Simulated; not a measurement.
Computed with DFT PBE, scalar-relativistic, plane waves, PAW. All cells share a 420 eV cutoff and Γ-centred k meshes spaced at most about 0.3 Å⁻¹ (2π included). No spin polarisation in the final relaxations.

These are static total energies at zero pressure.

Compare these two cells of Zn₄Se₃S, each relaxed at this level.

A.

Space group P-4m2 (No. 115). a = 4.003 Å, b = 4.003 Å, c = 11.316 Å, α = 90.00°, β = 90.00°, γ = 90.00°
```json
{"atom": "Zn", "site": "2g", "symmetry": "2mm.", "x": "0.5000", "y": "0.0000", "z": "0.8848"}
{"atom": "Zn", "site": "2g", "symmetry": "2mm.", "x": "0.5000", "y": "0.0000", "z": "0.3716"}
{"atom": "Se", "site": "2f", "symmetry": "2mm.", "x": "0.5000", "y": "0.5000", "z": "0.2434"}
{"atom": "Se", "site": "1d", "symmetry": "-4m2", "x": "0.0000", "y": "0.0000", "z": "0.5000"}
{"atom": "S", "site": "1a", "symmetry": "-4m2", "x": "0.0000", "y": "0.0000", "z": "0.0000"}
```

B.

Space group P3m1 (No. 156). a = 3.999 Å, b = 3.999 Å, c = 13.106 Å, α = 90.00°, β = 90.00°, γ = 120.00°
```
atom  site  symmetry       x       y       z
  Zn    1a       3m.  0.0000  0.0000  0.0081
  Zn    1a       3m.  0.0000  0.0000  0.4978
  Zn    1b       3m.  0.3333  0.6667  0.2423
  Zn    1c       3m.  0.6667  0.3333  0.7526
  Se    1a       3m.  0.0000  0.0000  0.6868
  Se    1b       3m.  0.3333  0.6667  0.4323
  Se    1c       3m.  0.6667  0.3333  0.9421
   S    1a       3m.  0.0000  0.0000  0.1880
```

Problem. Which form is favoured at zero pressure, and by what margin per atom?

Solution. A is lower, by 4 meV/atom. A has Se and S ordered on zinc blende sites, space group P-4m2 (No. 115), 22.7 Å³/atom and a gap of 1.30 eV on its mesh; B has space group P3m1 (No. 156), 22.7 Å³/atom and a gap of 1.23 eV. Counting S or Se atoms around Zn (for each partner element, those within 1.25 times its shortest distance or 1.15 times the sum of covalent radii, where it is the nearest in units of that sum or under 1.3), A and B both have Zn 4. Both come from invented guesses.

Kohn–Sham gaps at this level usually fall short of measured ones. With atoms moved at random, P3m1 came back. Other cells relaxed within their symmetry can be saddle points.

The preference for A is slight, as expected for two tetrahedral networks with the same Zn coordination and practically equal volumes. B is a four-layer stacking with alternating cubic and hexagonal layers, so the two differ in how the tetrahedra are linked beyond the first shell. ZnS and ZnSe both favour cubic stacking weakly at low temperature, and the ordering found here fits that. Stacking is probably not the whole cause, however, because the anion order changes too: sulfur fills a cubic (001) layer in A but a close-packed layer in B, which alters the mix of S and Se around Zn and how the shorter Zn–S bonds are accommodated. The 4 meV/atom therefore can't be read as a pure polytype energy.

The smaller gap of B likewise can't be assigned to hexagonal stacking, which usually widens the gap slightly in these compounds; its polar anion order may contribute. Neither cell is shown to be preferred over a disordered Zn(Se,S) alloy, which mixing entropy favours at growth temperatures.

Of two of the runs behind this (PBE cell relaxation; inputs of 8 atoms), the shorter needed 3.7 min of wall time and the longer 6.9 min, on one thread of AMD EPYC (Zen 3). Launch command: `dft run input.yaml --threads 1 --pin off --max-ram 2560MiB --backend cpu --events-out ev --progress --plain --runs-dir out`. The hosts were shared with other jobs. The program was a development build.
